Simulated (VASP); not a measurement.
CuO:

```
CELL_PARAMETERS angstrom
0.00000 2.32725 2.32725
2.32725 0.00000 2.32725
2.32725 2.32725 0.00000
ATOMIC_POSITIONS crystal
Cu 0.00000 0.00000 0.00000
O 0.25000 0.25000 0.25000
```

Measurements of this composition are mostly on another form, of space group No. 15.

* Program: VASP 6.6.1
* Task: single point
* Functional: PBE
* Potentials or basis: VASP PAW PBE potentials, release 64 (Cu, O)
* Cutoff: 520 eV
* k mesh: 10 × 10 × 10
* Occupations: fermi-dirac, width 0.05 eV
* Spin: no spin polarisation

On this cell: pressure -9.1 GPa; largest force zero by symmetry; band gap on the k mesh none (metal or under the smearing width).

The same run follows on a disturbed copy (atoms moved at random, drawn with an rms of 0.05 Å):

```xyz
2
Lattice="0.0000 2.3273 2.3273 2.3273 0.0000 2.3273 2.3273 2.3273 0.0000" Properties=species:S:1:pos:R:3 pbc="T T T"
Cu    0.0035    0.0118    0.0065
O     1.1878    1.1898    1.1175
```

What does the disturbed cell give?

The energy (extrapolated to zero smearing) moves by +2.0 meV/atom; pressure -8.9 GPa; largest force 0.169 eV/Å; band gap on the k mesh none (metal or under the smearing width).

Forces in eV/Å, atoms in the order of the input:
```
Cu   0.071  0.063 -0.139
O   -0.071 -0.063  0.139
```

Stress tensor (GPa, compression positive):
```
-8.91  0.65 -0.37
 0.65 -8.91 -0.39
-0.37 -0.39 -8.93
```

Caveats: an odd number of electrons without spin polarisation forces a metal; a magnetic or distorted state may lie lower; the run has no spin polarisation; semilocal functionals often make such compounds metallic where correlation or magnetic order opens a gap, which also shifts bond lengths.

Of two timed runs behind this (PBE single point; inputs of 2 atoms), the shorter needed 7.6 s of wall time and the longer 68 s, on one MPI rank of Intel Xeon 6975P-C (Granite Rapids). Launch command: `mpirun -np 1 vasp_std > vasp.out`. The hosts were shared with other jobs, which can slow a run.
